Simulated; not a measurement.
This LaY₃O₆ structure is the end of a relaxation. The cell was found from a structure generator's guess, not taken from experiment.

All numbers below come from an electronic-structure code, DFT PBE, scalar-relativistic, plane waves, PAW. Cutoff 420 eV, Γ-centred mesh, Gaussian smearing, no spin polarisation.

```yaml
crystal:
  lattice:
    - [6.06543, 0.00000, 0.00000]
    - [-3.03271, 5.25282, 0.00000]
    - [0.00000, 0.00000, 6.22796]
  atoms:
    - { symbol: La, position: [0.33333, 0.66667, 0.50000] }
    - { symbol: Y, position: [0.33333, 0.66667, 0.00000] }
    - { symbol: Y, position: [0.66667, 0.33333, 0.00000] }
    - { symbol: Y, position: [0.66667, 0.33333, 0.50000] }
    - { symbol: O, position: [0.50369, 0.49631, 0.75681] }
    - { symbol: O, position: [0.50369, 0.49631, 0.24319] }
    - { symbol: O, position: [0.50369, 0.00739, 0.75681] }
    - { symbol: O, position: [0.50369, 0.00739, 0.24319] }
    - { symbol: O, position: [0.99261, 0.49631, 0.75681] }
    - { symbol: O, position: [0.99261, 0.49631, 0.24319] }
```

Energies over the elements count from the elements' standard structures at the same level (O₂ as a molecule), with no fitted energy shifts.

(1) What space group does it have?

(2) What is its formation energy per atom?

(3) Is it a metal?

## Answers

(1) P-6m2 (No. 187). Conventional cell: a = 6.065 Å, c = 6.228 Å. La is surrounded by 6 O at 2.40 Å, 2 Y at 3.11 Å and 3 Y at 3.50 Å; around Y on its first site lie 6 O at 2.34 Å and 2 La at 3.11 Å; Y on its second site is surrounded by 6 O at 2.29 Å; around O lie 3 Y at 2.29–2.34 Å and 1 La at 2.40 Å; 1 more site not described.

(2) −3.292 eV/atom. A negative formation energy is needed for stability but isn't enough: competing phases decide.

(3) No, the gap on the 6×6×6 mesh is 1.86 eV.

The last run used a 6×6×6 mesh for its 10-atom cell and Gaussian smearing of 0.02 eV. Kohn–Sham gaps at this level usually fall short of measured ones. Symmetry constrained the relaxation, so the result can be a saddle point.

Wall-clock times with 10 atoms in the input, where recorded: PBE single point, 4.1 s; PBE cell relaxation (3 runs), 7 s to 2.5 min each. They ran on 4 threads of Intel Xeon at 2.7 GHz. Launch command: `dft run input.yaml --threads 4 --pin off --max-ram 8192MiB --backend cpu --events-out ev --progress --plain --runs-dir out`. Each time covers all that its run computed. The hosts were shared with other jobs. The program was a development build.
